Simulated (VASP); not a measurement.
Write the native input for VASP 6.6.1 that does the following.

```
Task                   : work function
Functional             : PBE
Dispersion             : D3(BJ)
Potentials or basis    : VASP PAW PBE potentials, release 64 (Mg, Si)
Cutoff                 : 520 eV
k mesh                 : 7 × 7 × 1
Occupations            : gaussian, width 0.03 eV
Spin                   : no spin polarisation
Dipole correction      : yes
Further INCAR settings : ALGO = Normal; EDIFF = 1e-07
```

The structure of Mg2Si lies in POSCAR:

```
Mg2Si                                   
1.0
    4.4329231000      0.0000000000      0.0000000000
   -2.2164616000      3.8390240200      0.0000000000
    0.0000000000      0.0000000000     30.2875773700
  Mg              Si            
    10     5
Direct
     1.0000000000000000    0.0000000000000000    0.2360128481503352
     0.3333330000000032    0.6666669999999968    0.2912559578071203
     0.6666669999999968    0.3333330000000032    0.3498427063830248
     1.0000000000000000    0.0000000000000000    0.4103149663049551
     0.3333330000000032    0.6666669999999968    0.4700814772843177
     0.6666669999999968    0.3333330000000032    0.5299152527156817
     0.0000000000000000    0.0000000000000000    0.5896850336950450
     0.3333330000000032    0.6666669999999968    0.6501572936169752
     0.6666669999999968    0.3333330000000032    0.7087440421928797
     1.0000000000000000    0.0000000000000000    0.7639871518496648
     0.6666669999999968    0.3333330000000032    0.2584723250847951
     0.3333330000000032    0.6666669999999968    0.3804604641227746
     0.0000000000000000    0.0000000000000000    0.5000000000000000
     0.6666669999999968    0.3333330000000032    0.6195395358772255
     0.3333330000000032    0.6666669999999968    0.7415244049152043
```

The cell was built by a generator and needn't be a form met in nature.

The input as run:

INCAR

```
SYSTEM = Mg2Si
PREC     = Accurate       ! precision mode
ENCUT    = 520            ! plane-wave cutoff, eV
EDIFF    = 1E-7           ! SCF threshold, eV
ISMEAR   = 0              ! smearing method
SIGMA    = 0.03           ! smearing width, eV
LREAL    = .FALSE.        ! projectors in reciprocal space
LASPH    = .TRUE.         ! aspherical terms in the spheres
NELM     = 80             ! most SCF steps
ALGO     = Normal         ! electronic algorithm
ISIF     = 2              ! what is computed and relaxed
LWAVE    = .FALSE.        ! write WAVECAR
LCHARG   = .TRUE.         ! write CHGCAR
LDIPOL   = .TRUE.       
IDIPOL   = 3            
DIPOL    = 0.5 0.5 0.500
GGA      = PE             ! functional
IVDW     = 12             ! dispersion correction
LVHAR    = .TRUE.       
LVACPOTAV= .TRUE.       
KPAR     = 4
```

KPOINTS

```
Automatic mesh
0
G
  7 7 1
  0 0 0
```

Potentials or basis: VASP PAW PBE potentials, release 64 (Mg, Si).

Command:

```console
$ cat potpaw_PBE.64/Mg/POTCAR potpaw_PBE.64/Si/POTCAR > POTCAR
$ mpirun -np 4 vasp_std > vasp.out
```

It gave:

* Largest force: 0.009 eV/Å
* Band gap on the k mesh: 0.46 eV, indirect (least direct gap 1.20 eV)
* Dispersion energy per atom: -0.271 eV
* Ionisation potential of the upper face: 3.23 eV

It took 120 s on 4 MPI ranks on Intel(R) Xeon(R) Platinum 8488C (Sapphire Rapids), with other jobs on the host, peak memory 0.67 GiB a rank.
